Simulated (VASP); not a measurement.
# ZnS (P6_3mc) in VASP: a series of runs

The runs below take ZnS through single point, with PBE, r2SCAN.

All numbers are computed with VASP 6.6.1; they aren't measurements. Logs are shortened: lines on timing, memory, paths and dates and some standing lists are left out, and cuts for length are marked.

**Measured values to compare with.**

From a printed reference work, monograph, for a bulk crystal of ZnS at 4 K: band gap 3.911 eV (direct).

How close the calculation comes is told below.

## 1. The cell of the first run

Symmetry: P6_3mc, No. 186, hexagonal system. Conventional cell: a = 3.845 Å, b = 3.845 Å, c = 6.311 Å, α = 90.00°, β = 90.00°, γ = 120.00°. Within 3.1 Å of Zn (site symmetry 3m) lie 4 S at 2.36 Å. S (site symmetry 3m) has 4 Zn at 2.36 Å within 3.1 Å.

## 2. Single point, PBE

File INCAR:

```
ALGO = Normal
EDIFF = 1E-7
ENCUT = 520
GGA = PE
ISIF = 2
ISMEAR = 0
LASPH = True
LCHARG = False
LREAL = False
LWAVE = False
NBANDS = 26
NELM = 60
PREC = Accurate
SIGMA = 0.05
```

File KPOINTS:

```
k-points
0
Gamma
  6 6 4
```

File POSCAR:

```
ZnS
1.0
    3.8450878224      0.0000000000      0.0000000000
   -1.9225439112      3.3299437340      0.0000000000
    0.0000000000      0.0000000000      6.3109689890
Zn S
2 2
Direct
    0.3333333333      0.6666666667      0.0053219573
    0.6666666667      0.3333333333      0.5053219573
    0.3333333333      0.6666666667      0.3796780427
    0.6666666667      0.3333333333      0.8796780427
```

Potentials or basis: VASP PAW PBE potentials, release 64 (Zn, S).

The run is started by

```bash
$ cat potpaw_PBE.64/Zn/POTCAR potpaw_PBE.64/S/POTCAR > POTCAR
$ mpirun -np 1 vasp_std > vasp.out
```

OUTCAR:

```text
EDIFF = 1E-7
   ENCUT = 520
   GGA = PE
   ISIF = 2
   ISMEAR = 0
   LASPH = True
   LREAL = False
   NELM = 60
   PREC = Accurate

 ion  position               nearest neighbor table
   1  0.333  0.667  0.005-   4 2.36   4 2.36   4 2.36   3 2.36
   2  0.667  0.333  0.505-   3 2.36   3 2.36   3 2.36   4 2.36
   3  0.333  0.667  0.380-   2 2.36   2 2.36   2 2.36   1 2.36
   4  0.667  0.333  0.880-   1 2.36   1 2.36   1 2.36   2 2.36

  LATTYP: Found a hexagonal cell.
 ALAT       =     3.8450878224
 C/A-ratio  =     1.6413068519

  Lattice vectors:

 A1 = (   3.8450878224,   0.0000000000,   0.0000000000)
 A2 = (  -1.9225439112,   3.3299437340,   0.0000000000)
 A3 = (   0.0000000000,   0.0000000000,   6.3109689890)

Analysis of symmetry for initial positions (statically):
=====================================================================
 Subroutine PRICEL returns:
 Original cell was already a primitive cell.

 Routine SETGRP: Setting up the symmetry group for a
 hexagonal supercell.

 Subroutine GETGRP returns: Found 12 space group operations
 (whereof  6 operations were pure point group operations)
 out of a pool of 24 trial point group operations.

The static configuration has the point symmetry C_3v.
 The point group associated with its full space group is C_6v.

Analysis of symmetry for dynamics (positions and initial velocities):
=====================================================================
 Subroutine PRICEL returns:
 Original cell was already a primitive cell.

 Routine SETGRP: Setting up the symmetry group for a
 hexagonal supercell.

 Subroutine GETGRP returns: Found 12 space group operations
 (whereof  6 operations were pure point group operations)
 out of a pool of 24 trial point group operations.

The dynamic configuration has the point symmetry C_3v.
 The point group associated with its full space group is C_6v.

 Subroutine INISYM returns: Found 12 space group operations
 (whereof  6 operations are pure point group operations),
 and found     1 'primitive' translations

----------------------------------------------------------------------------------------

                                     Primitive cell

  volume of cell :      80.8052

  direct lattice vectors                    reciprocal lattice vectors
     3.845087822  0.000000000  0.000000000     0.260072083  0.150152687  0.000000000
    -1.922543911  3.329943734  0.000000000     0.000000000  0.300305374  0.000000000
     0.000000000  0.000000000  6.310968989     0.000000000  0.000000000  0.158454273

  length of vectors
     3.845087822  3.845087822  6.310968989     0.300305374  0.300305374  0.158454273

  position of ions in fractional coordinates (direct lattice)
     0.333333333  0.666666667  0.005321957
     0.666666667  0.333333333  0.505321957
     0.333333333  0.666666667  0.379678043
     0.666666667  0.333333333  0.879678043

  ion indices of the primitive-cell ions
   primitive index   ion index
                 1           1
                 2           2
                 3           3
                 4           4

----------------------------------------------------------------------------------------

 KPOINTS: k-points

Automatic generation of k-mesh.
 Grid dimensions read from file:
 generate k-points for:    6    6    4

 Generating k-lattice:

  Cartesian coordinates                     Fractional coordinates (reciprocal lattice)
     0.043345347  0.025025448  0.000000000     0.166666667  0.000000000  0.000000000
     0.000000000  0.050050896  0.000000000     0.000000000  0.166666667  0.000000000
     0.000000000  0.000000000  0.039613568     0.000000000  0.000000000  0.250000000

  Length of vectors
     0.050050896  0.050050896  0.039613568

  Shift w.r.t. Gamma in fractional coordinates (k-lattice)
     0.000000000  0.000000000  0.000000000

 Subroutine IBZKPT returns following result:
 ===========================================

 Found     21 irreducible k-points:

 Following reciprocal coordinates:
            Coordinates               Weight
  0.000000  0.000000  0.000000      1.000000
  0.166667 -0.000000  0.000000      6.000000
  0.333333 -0.000000  0.000000      6.000000
  0.500000 -0.000000  0.000000      3.000000
  0.166667  0.166667  0.000000      6.000000
  0.333333  0.166667  0.000000     12.000000
[... 13 lines left out ...]
  0.333333  0.166667  0.500000     12.000000
  0.333333  0.333333  0.500000      2.000000
   k-points           NKPTS =     21   k-points in BZ     NKDIM =     21   number of bands    NBANDS=     26
   number of dos      NEDOS =    301   number of ions     NIONS =      4
   total plane-waves  NPLWV =  43200
   dimension x,y,z NGX =    30 NGY =   30 NGZ =   48
   dimension x,y,z NGXF=    60 NGYF=   60 NGZF=   96
   ions per type =               2   2
   NGX,Y,Z   is equivalent  to a cutoff of  12.97, 12.97, 12.64 a.u.
   NGXF,Y,Z  is equivalent  to a cutoff of  25.94, 25.94, 25.29 a.u.
 SYSTEM =  unknown system
   PREC   = accura    normal or accurate (medium, high low for compatibility)
   ISTART =      0    job   : 0-new  1-cont  2-samecut
   ICHARG =      2    charge: 1-file 2-atom 10-const
   ISPIN  =      1    spin polarized calculation?
   LNONCOLLINEAR =      F non collinear calculations
   LSORBIT =      F    spin-orbit coupling
   LASPH  =      T    aspherical Exc in radial PAW
   ENCUT  =  520.0 eV  38.22 Ry    6.18 a.u.   7.15  7.15 11.73*2*pi/ulx,y,z
   NELM   =     60;   NELMIN=  2; NELMDL= -5     # of ELM steps
   EDIFF  = 0.1E-06   stopping-criterion for ELM
   LREAL  =      F    real-space projection
   EDIFFG = 0.1E-05   stopping-criterion for IOM
   NSW    =      0    number of steps for IOM
   IBRION =     -1    ionic relax: 0-MD 1-quasi-New 2-CG
   NFREE  =      0    steps in history (QN), initial steepest desc. (CG)
   ISIF   =      2    stress and relaxation
   ISYM   =      2    0-nonsym 1-usesym 2-fastsym
   POTIM  = 0.5000    time-step for ionic-motion
   TEBEG  =    0.0;   TEEND  =   0.0 temperature during run
   PSTRESS=    0.0 pullay stress
   NELECT =      36.0000    total number of electrons
   NUPDOWN=      -1.0000    fix difference up-down
   EMIN   =  10.00;   EMAX   =-10.00  energy-range for DOS
   EFERMI =   0.00;   METHOD = LEGACY
   ISMEAR =     0;   SIGMA  =   0.05  broadening in eV -4-tet -1-fermi 0-gaus
   EFERMI_NEDOS =   21; number of points for ismear=-14 and -15
   IALGO  =     38    algorithm
   IMIX   =      4    mixing-type and parameters
     AMIX     =   0.40;   BMIX     =  1.00
     AMIX_MAG =   1.60;   BMIX_MAG =  1.00
  volume/ion in A,a.u.               =      20.20       136.33
  Fermi-wavevector in a.u.,A,eV,Ry     =   1.250343  2.362806 21.270781  1.563358
  Thomas-Fermi vector in A             =   2.384342
   LORBIT       =      0    0 simple, 1 ext, 2 COOP (PROOUT), +10 PAW based schemes
   GGA     = PE    functional components
   LHFCALC =     F    Hartree Fock is set to
   AEXX    =    0.0000 exact exchange contribution
   IVDW    =     0    specifies the selected vdW correction
   LEPSILON=     F    determine dielectric tensor
   LRPA    =     F    only Hartree local field effects (RPA)
 non-spin polarized calculation
 Gauss-broadening in eV      SIGMA  =   0.05
  energy-cutoff  :      520.00
  volume of cell :       80.81
 maximum number of plane-waves:      2208
 NGX is ok and might be reduce to    30

 number of electron      36.0000009 magnetization

 Free energy of the ion-electron system (eV)
  ---------------------------------------------------
  ext. energy  EPLUGINS =         0.00000000
  ---------------------------------------------------
  free energy    TOTEN  =       -13.69078586 eV

  energy without entropy =      -13.69078586  energy(sigma->0) =      -13.69078586

 E-fermi :   2.1822     XC(G=0):  -9.5121

 val. band max:        1.9091326420   @ k =   0.0000   0.0000   0.0000
 cond. band min:       3.9844361289   @ k =   0.0000   0.0000   0.0000
 fundamental gap:      2.0753034869
 Fermi energy:         2.1822258029

 k-point     1 :       0.0000    0.0000    0.0000
  band No.  band energies     occupation
      1     -11.0945      2.00000
      2     -10.2083      2.00000
      3      -4.3466      2.00000
      4      -4.3340      2.00000
      5      -4.3340      2.00000
      6      -4.2559      2.00000
[... 18 lines left out ...]
     25       9.5869      0.00000
     26      11.0256      0.00000

 k-point     2 :       0.1667   -0.0000    0.0000
  band No.  band energies     occupation
      1     -10.9200      2.00000
      2     -10.1142      2.00000
      3      -4.3434      2.00000
      4      -4.3112      2.00000
      5      -4.3016      2.00000
      6      -4.2317      2.00000
[... 18 lines left out ...]
     25      10.1625      0.00000
     26      10.3679      0.00000

 k-point     3 :       0.3333   -0.0000    0.0000
  band No.  band energies     occupation
      1     -10.5032      2.00000
      2      -9.9462      2.00000
      3      -4.3272      2.00000
      4      -4.2514      2.00000
      5      -4.2496      2.00000
      6      -4.1106      2.00000
[... 18 lines left out ...]
     25      10.5082      0.00000
     26      11.4984      0.00000

 k-point     4 :       0.5000   -0.0000    0.0000
  band No.  band energies     occupation
      1     -10.2171      2.00000
      2      -9.9111      2.00000
      3      -4.3156      2.00000
      4      -4.2355      2.00000
      5      -4.1108      2.00000
      6      -4.0979      2.00000
[... 18 lines left out ...]
     25      10.8949      0.00000
     26      13.3009      0.00000
[... 409 lines left out ...]
      1     -10.3142      2.00000
      2     -10.3142      2.00000
      3      -4.3083      2.00000
      4      -4.3083      2.00000
      5      -4.2171      2.00000
      6      -4.2171      2.00000
[... 18 lines left out ...]
     25      10.2536      0.00000
     26      10.2536      0.00000

 k-point    20 :       0.3333    0.1667    0.5000
  band No.  band energies     occupation
      1     -10.0600      2.00000
      2     -10.0600      2.00000
      3      -4.2734      2.00000
      4      -4.2734      2.00000
      5      -4.1549      2.00000
      6      -4.1549      2.00000
[... 18 lines left out ...]
     25      10.9343      0.00000
     26      10.9343      0.00000

 k-point    21 :       0.3333    0.3333    0.5000
  band No.  band energies     occupation
      1      -9.9729      2.00000
      2      -9.9729      2.00000
      3      -4.2091      2.00000
      4      -4.2091      2.00000
      5      -4.1785      2.00000
      6      -4.1785      2.00000
[... 18 lines left out ...]
     25      11.6383      0.00000
     26      11.6383      0.00000

------------------------ aborting loop because EDIFF is reached ----------------------------------------

  FORCE on cell =-STRESS in cart. coord.  units (eV):
  Direction    XX          YY          ZZ          XY          YZ          ZX
  --------------------------------------------------------------------------------------
  -------------------------------------------------------------------------------------
  Total        0.0642649      0.0642649      0.0052628      0.0000000      0.0000000      0.0000000
  in kB        1.2742214      1.2742214      0.1043494      0.0000000      0.0000000      0.0000000
  external PRESSURE =       0.8842640 kB  Pullay stress =       0.0000000 kB

 VOLUME and BASIS-vectors are now :
 -----------------------------------------------------------------------------
  energy-cutoff  :      520.00
  volume of cell :       80.81
      direct lattice vectors                 reciprocal lattice vectors
     3.845087822  0.000000000  0.000000000     0.260072083  0.150152687  0.000000000
    -1.922543911  3.329943734  0.000000000     0.000000000  0.300305374  0.000000000
     0.000000000  0.000000000  6.310968989     0.000000000  0.000000000  0.158454273

 POSITION                                       TOTAL-FORCE (eV/Angst)
 -----------------------------------------------------------------------------------
     -0.00000      2.21996      0.03359        -0.000000      0.000000      0.001099
      1.92254      1.10998      3.18907         0.000000     -0.000000      0.001099
     -0.00000      2.21996      2.39614        -0.000000     -0.000000     -0.001099
      1.92254      1.10998      5.55162         0.000000      0.000000     -0.001099
 -----------------------------------------------------------------------------------
    total drift:                               -0.000000     -0.000000      0.000015

  FREE ENERGIE OF THE ION-ELECTRON SYSTEM (eV)
  ---------------------------------------------------
  free  energy   TOTEN  =       -13.6907858580 eV

  energy  without entropy=      -13.6907858580  energy(sigma->0) =      -13.69078586
```

Run time: 52 s. Hardware: 1 thread of Oxide Virtual Turin-like, shared host; peak memory 0.17 GiB.

What came out:

- Free energy: -13.6908 eV
- Pressure: 0.1 GPa
- Band gap on the k mesh: 2.08 eV

## 3. Single point, r2SCAN

This run uses another cell than the first one, of 19.59 Å³/atom.

File POSCAR:

```
ZnS
1.0
    3.8057251026      0.0000000000      0.0000000000
   -1.9028625513      3.2958546187      0.0000000000
    0.0000000000      0.0000000000      6.2463626872
Zn S
2 2
Direct
    0.3333333333      0.6666666667      0.0053219573
    0.6666666667      0.3333333333      0.5053219573
    0.3333333333      0.6666666667      0.3796780427
    0.6666666667      0.3333333333      0.8796780427
```

File INCAR.step1:

```
PREC = Accurate ; ENCUT = 520
ISMEAR = 0 ; SIGMA = 0.05
LREAL = False ; LASPH = True
NELM = 60 ; NBANDS = 26
GGA = PE ; ALGO = Normal
EDIFF = 1E-4 ; LWAVE = True
LCHARG = False
```

File INCAR.step2:

```
PREC = Accurate ; ENCUT = 520
EDIFF = 1E-6 ; ISMEAR = 0
SIGMA = 0.05 ; LREAL = False
LASPH = True ; NELM = 60
ALGO = Normal ; ISIF = 2
LWAVE = False ; LCHARG = False
METAGGA = R2SCAN ; LMIXTAU = True
NBANDS = 26 ; ISTART = 1
```

File KPOINTS:

```
regular mesh
0
Gamma
  8 8 4
```

Potentials or basis: VASP PAW PBE potentials, release 64 (Zn, S).

The run is started by

```bash
$ cat potpaw_PBE.64/Zn/POTCAR potpaw_PBE.64/S/POTCAR > POTCAR
$ cp INCAR.step1 INCAR
$ mpirun -np 1 vasp_std > vasp.out
$ cp INCAR.step2 INCAR
$ mpirun -np 1 vasp_std > vasp.out
```

Wall time 4.1 min (1 thread of Oxide Virtual Turin-like, shared host); peak memory 0.19 GiB.

Results (log left out):

```
Free energy            : -37.7236 eV
Pressure               : 0.1 GPa
Largest force          : 0.009 eV/Å
Band gap on the k mesh : 2.79 eV
```

Forces on the atoms (eV/Å):
```
Zn   0.000  0.000  0.009
Zn   0.000  0.000  0.009
S    0.000  0.000 -0.009
S    0.000  0.000 -0.009
```

Stress tensor (GPa, compression positive):
```
0.10 0.00 0.00
0.00 0.10 0.00
0.00 0.00 0.00
```

Levels at points of the mesh, in eV from the valence-band top:
```csv
k point,band 16,band 17,band 18,band 19,band 20,band 21
"(0.00, 0.00, 0.00)",-0.09,0.00,0.00,2.79,3.62,6.80
"(0.50, 0.00, 0.00)",-2.31,-1.73,-0.91,4.05,4.78,5.45
"(0.00, 0.00, 0.50)",-0.48,-0.48,-0.48,4.11,4.11,7.26
"(0.50, 0.00, 0.50)",-1.68,-1.66,-1.66,3.96,3.96,5.66
```

Caveat: the PAW data sets were made with another functional, which shifts forces and pressure a little.

## 4. How close it comes

Step 2. Measured gap of ZnS: 3.911 eV (direct; 4 K; a printed reference work, monograph). This calculation gives 2.08 eV (-1.84 eV). The value is that of PBE, without temperature or zero-point motion. Semilocal functionals fall short of measured gaps as a rule.

Step 3. A measured gap of ZnS is 3.911 eV (direct; 4 K; a printed reference work, monograph); the calculated 2.79 eV misses it by -1.12 eV. The value is that of r2SCAN, without temperature or zero-point motion.
